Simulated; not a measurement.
An ordered 8-atom cell of La3ScN4 on the wurtzite lattice (Cm) (it has left that coordination), relaxed with r2SCAN. Space group Cm (No. 8), monoclinic; a = 13.209 Å, b = 4.006 Å, c = 7.025 Å, β = 121.6° in the conventional setting, 19.79 Å³ an atom. Sc has 4 N at 2.11–2.28 Å; La has 5 N at 2.39–2.80 Å; N has 1 Sc at 2.12 Å and 3 La at 2.39–2.41 Å; N has 1 Sc at 2.11 Å and 3 La at 2.40–2.61 Å; La has 4 N at 2.34–2.66 Å; La has 4 N at 2.37–2.54 Å; N has 4 La at 2.34–2.39 Å; N has 2 Sc at 2.28 Å and 3 La at 2.54–2.80 Å.

```
Sc La N
1.0
     6.63995   -2.00323   -0.48516
     6.63995    2.00323   -0.48516
    -3.31648    0.00000    6.19255
Sc La N
1 3 4
Direct
  0.00143 0.00143 0.34743
  0.27927 0.27927 0.94262
  0.51802 0.51802 0.83607
  0.75273 0.75273 0.42328
  0.81301 0.81301 0.15466
  0.04796 0.04796 0.68524
  0.30972 0.30972 0.63618
  0.52786 0.52786 0.22451
```

3 runs of a plane-wave code on this cell differ in the functional (and in the settings that go with it). Levels are in eV from each run's valence top; v1 is the last filled band, c1 the first empty one.

Run A, mean stress +0.6 GPa (compression positive):

| point | v4 | v3 | v2 | v1 | c1 | c2 |
| --- | --- | --- | --- | --- | --- | --- |
| Γ | -1.00 | -0.99 | -0.67 | -0.50 | 1.40 | 2.62 |
| C | -1.00 | -0.67 | -0.57 | -0.34 | 1.74 | 2.26 |
| Y₂ | -1.14 | -0.77 | -0.50 | -0.50 | 1.85 | 2.34 |

Run B, mean stress 0.0 GPa (compression positive):

| point | v4 | v3 | v2 | v1 | c1 | c2 |
| --- | --- | --- | --- | --- | --- | --- |
| Γ | -1.03 | -1.02 | -0.70 | -0.51 | 1.74 | 2.95 |
| C | -1.03 | -0.68 | -0.57 | -0.35 | 2.00 | 2.57 |
| Y₂ | -1.17 | -0.78 | -0.53 | -0.51 | 2.14 | 2.67 |

Run C, mean stress -0.9 GPa (compression positive):

| point | v4 | v3 | v2 | v1 | c1 | c2 |
| --- | --- | --- | --- | --- | --- | --- |
| Γ | -1.08 | -1.05 | -0.71 | -0.57 | 2.42 | 3.78 |
| C | -1.08 | -0.70 | -0.60 | -0.39 | 2.68 | 3.32 |
| Y₂ | -1.19 | -0.80 | -0.57 | -0.51 | 2.83 | 3.54 |

Problem. Match the runs to PBE, r2SCAN, HSE06.

Solution. A is PBE, B is r2SCAN, C is HSE06. In order of the gap: PBE 1.40, r2SCAN 1.74, HSE06 2.42 eV. The stress vanishes for r2SCAN, which relaxed the cell.

These are computed values for a spin-unpolarised cell that may be hypothetical; none is a measurement.

The runs are scalar-relativistic, without spin-orbit coupling.

The stress of a hybrid is loosely converged in these runs.

Wall time of the runs with 8 atoms in the input: PBE band structure, 12 s; r2SCAN single point, 19 s; PBE relaxation, 67 s; r2SCAN relaxation, 68 s; HSE06 single point, 2.7 min. They ran on 4 threads of Intel Xeon 6975P-C (Granite Rapids). Launch command: `dft run input.yaml --threads 4 --pin off --max-ram 6451MiB --backend cpu --events-out ev --progress --plain --runs-dir out`. This isn't a like-for-like benchmark. The hosts were shared, and the program was a development build.
